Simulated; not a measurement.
**AgBiBr₂, a known structure type with other elements, at an estimated volume**

```
Br Bi Ag
1.0
    -3.93722    3.93787    3.61618
     3.93701   -3.93803    3.61613
     3.93689    3.93770   -3.61636
Br Bi Ag
4 2 2
Direct
  0.68055 0.18113 0.85689
  0.18152 0.31480 0.50887
  0.31678 0.81904 0.13839
  0.80429 0.68055 0.50331
  0.25311 0.25246 0.00566
  0.76250 0.75635 0.98955
  0.24946 0.74566 0.50210
  0.75374 0.25279 0.50579
```

The numbers come from plane-wave PAW DFT: PBE, no spin polarisation, 420 eV, 4×4×3 (shifted by 0.5, 0.5, 0 steps) k points, fermi-dirac occupations (width 0.1 eV). Nothing was relaxed.

- Stress: The pressure is 0.7 GPa (compression positive), so with the atoms held at these fractions the cell would first expand. The principal stresses -1.5, 1.7, 1.9 GPa differ, so its shape would change too.
- Electronic structure: It is a metal, with about 5 states/eV a cell as the mean within 0.25 eV of the Fermi level, mostly Bi p (75 %) and Br p (15 %).
- Charges: Bader charges in e: Ag +0.40, Bi +0.61, Br -0.50. In the mean Bi gives up most and Br takes most.
- Forces: The largest is on Br1: 0.36 eV/Å, components (0.28, 0.20, -0.12). It makes 156° with the line to a nearest neighbour, Ag8 at 2.65 Å, pointing away from it.

Origin: a known structure type with other elements, at an estimated volume, so it need not be a known compound. Caveats: many states at the Fermi level without spin polarisation, so a magnetic state may lie lower; the k mesh is coarse if the cell is a metal.

The run behind this (8 atoms in its input) took 91 s of wall time on one thread (processor not recorded). The program was a development build.
